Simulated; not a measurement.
**Pr₂B: from a guess to a relaxed structure**

Level of theory: DFT PBE, scalar-relativistic, plane waves, PAW, and for the lanthanide a 4f-in-core norm-conserving potential. Cutoff 660 eV, Gaussian smearing, Γ-centred meshes. Cell and atoms relax first on a coarse mesh, the cell is then made exact in the group found at 0.06 to 0.08 Å, and last on a converged mesh; the steps can't lower the symmetry of their start. No spin polarisation.

Recipe of this trial structure of Pr₂B: random cell by space group and Wyckoff sites (P4/mmm, No. 123). Its size is a rough estimate.

```cif
data_structure
_symmetry_space_group_name_H-M 'P4/mmm'
_symmetry_Int_Tables_number 123
_cell_length_a 3.9979
_cell_length_b 3.9979
_cell_length_c 4.0286
_cell_angle_alpha 90.000
_cell_angle_beta 90.000
_cell_angle_gamma 90.000
_cell_volume 64.39
loop_
_atom_site_label
_atom_site_type_symbol
_atom_site_symmetry_multiplicity
_atom_site_Wyckoff_symbol
_atom_site_fract_x
_atom_site_fract_y
_atom_site_fract_z
_atom_site_occupancy
Pr1 Pr 1 b 0.00000 0.00000 0.50000 1
Pr2 Pr 1 c 0.50000 0.50000 0.00000 1
B1 B 1 a 0.00000 0.00000 0.00000 1
```

Formation energies are uncorrected and refer to the elements' standard structures at the same level.

Q: What does it relax into?

A: The symmetry stays P4/mmm (No. 123). The volume per atom grows by 28.4 %, from 21.5 to 27.6 Å³. The shortest distance goes from 2.01 Å (Pr–B) to 2.68 Å (Pr–B). The ratio c/a of the conventional cell changes by a factor of 1.35. Conventional cell: a = 3.929 Å, c = 5.357 Å. Pr on its first site is surrounded by 2 B at 2.68 Å and 12 Pr at 3.86–3.93 Å; Pr on its second site has 4 B at 2.78 Å and 12 Pr at 3.86–3.93 Å; around B lie 6 Pr at 2.68–2.78 Å.

```yaml
crystal:
  lattice:
    - [3.92861, 0.00000, 0.00000]
    - [0.00000, 3.92861, 0.00000]
    - [0.00000, 0.00000, 5.35717]
  atoms:
    - { symbol: Pr, position: [0.00000, 0.00000, 0.50000] }
    - { symbol: Pr, position: [0.50000, 0.50000, 0.00000] }
    - { symbol: B, position: [0.00000, 0.00000, 0.00000] }
```

Q: Give its energy and gap.

A:

* Formation energy: +0.22 eV/atom
* Gap on the 10×10×8 mesh of the 3-atom cell: 0 eV (a metal)

The separate elements lie lower, so it is unstable against them.

The last run used Gaussian smearing of 0.10 eV. Symmetry constrained the relaxation, so the result can be a saddle point. Another cell of the same search, in C2/m, lies 67 meV/atom lower, so this cell isn't the stable form at this level.

The lanthanide is trivalent by construction, without f bands, f moments or other valences. The reference runs of the other elements, and any phases without the lanthanide, used 420 eV, which shifts energies against them by under 10 meV/atom. The lanthanide's reference is the lowest of its hcp, dhcp and fcc cells.

Time and hardware: 3 of the runs behind this (PBE cell relaxation; inputs of 3 atoms) needed 21 s to 1.9 min of wall time each, on one thread of Intel Xeon Platinum 8488C (Sapphire Rapids). Launch command: `dft run input.yaml --threads 1 --pin off --max-ram 2816MiB --backend cpu --events-out ev --progress --plain --runs-dir out`. The hosts were shared, and the program was a development build.
